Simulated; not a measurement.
Input

```yaml
crystal:
  lattice:
    - [6.1021645844, 1.0e-10, 0.0]
    - [-3.0510822923, 5.2846295482, 0.0]
    - [0.0, 0.0, 1.309405403]
  atoms:
    - { symbol: C, position: [0.0, 1.0, 0.0] }
    - { symbol: C, position: [0.3333333333, 0.6666666667, 0.5] }
    - { symbol: C, position: [0.6666666667, 0.3333333333, 0.5] }
hamiltonian:
  xc: r2scan
  pseudopotentials:
    kind: paw
    paw:
      C: "pseudopotentials/C.paw"
basis:
  ecutwfc: 500
  fft_grid_basis: typed
kpoints:
  mp_grid: { grid: [7, 7, 27], shift: [0, 0, 0] }
magnetization:
  spin_polarized: false
scf:
  occupations: { method: fermi_dirac, width: 0.1 }
  lower_state_search: "off"
output:
  stress: true
```

and its output:

```
Engine: dft, x86_64-unknown-linux-gnu
Pseudopotentials: kind: paw
Pseudopotential: C, paw, valence charge 4, recommended cutoff 500 eV (meta_gga) 
Functional definition: r2SCAN
  parameter k0 = 0.174
  parameter k1 = 0.065
  parameter a1 = 4.9479
  exchange = r2scan_x(k0 = k0, k1 = k1, a1 = a1)
  correlation = r2scan_c
Crystal: 3 atoms, lattice volume = 42.225 Å³
Basis set: ecut = 500 eV, 1097 PW (Γ), exchange–correlation on 180×180×40 points (64 copies of the dense FFT grid, shifted against one another)
Bands: 10, of which v1, the nominal top of the filled ones, is band 6 counted from 1 (5 counted from 0)
Symmetry: 24 space group operations
Space group: P6/mmm (ITA 191), of the structure as read, at distance tolerance 3.5e-5 Å
k-points: 112 of 1323
Non-local potential: C, projectors of the file, l = 0: 2, l = 1: 2, l = 2: 1
PAW form: soft (Blöchl's): semilocal exchange-correlation on the pseudo side does not see the compensation charge
PAW frozen core: C, regenerated for the run's functional (the file was generated under x = pbe(κ = 0.804, μ = 0.2195149727645171), c = pbe(β = 0.06672455060314922))
PAW one-centre angular grid: C, 302 points (default); XC on 239 of its mesh's 2573 points in the sphere
Initial density: superposition of atomic densities (neutral atoms: chi_scale 0, normalization atom), corrected by the library's trained network
Initial wavefunctions: pseudopotential atomic-orbital guess
Functional: x = r2scan, c = r2scan; τ floored in thin density (d = 2e-4 eV/Å³)
SCF iter   1: F=-751.779009 eV  HF=-751.763994 eV  |F-HF|=1.50e-2  |Δ(HF+E_count)|=         —  Δρ=7.63e-3  dr2=2.09e-2  dr2_τ=4.82e-1  ethr=1.77e-3  ⟨swp⟩=5.1  Hψ=6968  notcnv=0
SCF iter   2: F=-751.782624 eV  HF=-751.782269 eV  |F-HF|=3.56e-4  |Δ(HF+E_count)|=   1.83e-2  Δρ=1.51e-3  dr2=4.05e-4  dr2_τ=1.78e-4  ethr=1.74e-4  ⟨swp⟩=3.0  Hψ=2984  notcnv=0  defer=24
SCF iter   3: F=-751.782642 eV  HF=-751.782608 eV  |F-HF|=3.41e-5  |Δ(HF+E_count)|=   3.39e-4  Δρ=4.46e-4  dr2=3.42e-5  dr2_τ=3.00e-6  ethr=3.38e-6  ⟨swp⟩=2.0  Hψ=1623  notcnv=0  defer=24
SCF iter   4: F=-751.782648 eV  HF=-751.782647 eV  |F-HF|=3.04e-7  |Δ(HF+E_count)|=   3.97e-5  Δρ=3.58e-5  dr2=3.99e-7  dr2_τ=4.47e-8  ethr=2.85e-7  ⟨swp⟩=2.1  Hψ=1664  notcnv=0  defer=24
iter 5 did not close the SCF: its close was put off for the readings that it lacked (scf_convergence_deferred on its scf_iter line)
SCF iter   5: F=-751.782648 eV  HF=-751.782648 eV  |F-HF|=5.51e-9  |Δ(HF+E_count)|=   3.56e-7  Δρ=6.92e-6  dr2=8.49e-9  dr2_τ=1.46e-9  ethr=3.33e-9  ⟨swp⟩=2.1  Hψ=1755  notcnv=0  defer=24
SCF iter   6: F=-751.782648 eV  HF=-751.782648 eV  |F-HF|=2.66e-10  |Δ(HF+E_count)|=   6.25e-9  Δρ=7.76e-7  dr2=1.16e-10  dr2_τ=2.47e-11  ethr=7.08e-11  ⟨swp⟩=2.4  Hψ=3995  notcnv=0
SCF 1 converged in 6 iterations: F = -751.782648 eV  dr2 = 1.16e-10
SCF converged after 6 iterations
Free energy (F): -751.782648 eV
Harris-Foulkes:  -751.782648 eV  (|F-HF|=2.66e-10)
Internal energy: -751.764167 eV  (E = F + TS)
E sigma→0 (E₀):  -751.773407 eV
Entropy (-TS):   -0.018481 eV (-6.160 meV/atom)
Fermi energy:    1.751214 eV
--- Per-component energies (eV) ---
  E_band       = -81.090338
  E_kinetic    = 260.081538
  E_local      = -535.628108  (includes V_loc(G=0)·N_el)
  E_nonlocal   = 80.794779
  E_hartree    = 155.485450
  E_xc         = -136.057748
  E_vxc        = -188.803619  (∫ρ·V_xc dr)
  E_paw        = -302.297992  (= ΣΔE_a)
  E_vpaw       = -19.834496  (= ΣTr[D̂ρ^β])
  E_aug_tail   = 0.000014  (compensation charges beyond the density's cutoff)
  E_vtau       = 11.328718  (kinetic-family band-sum trace: ∫τ·v_τ [+ j·A + Jᵃ·Aᵃ] dr)
  E_ewald      = -274.067779
  E_core_change = -0.074321  (= ΣΔE_core)
  E_smearing   = -0.018481  (= −TS)
  E_closure    = 0.000000  (closes the sum)
  Σ components = -751.782648   (vs F -751.782648, Δ=0.00e0)
--- Stress (GPa, compression-positive) ---
        0.623032       0.000000      -0.000000
        0.000000       0.623032      -0.000000
       -0.000000      -0.000000     -37.419917
  P = ⅓ Tr σ = -12.0580 GPa (-120.580 kbar)
```

Launched by

```sh
dft run input.yaml --threads 1 --pin off --max-ram 3584MiB --backend cpu --events-out ev --progress --plain --runs-dir out
```

On 1 thread of Intel(R) Xeon(R) Platinum 8259CL CPU @ 2.50GHz (Skylake/Cascade Lake) (shared host) this took about 11 s of wall time and 11 s of CPU time.
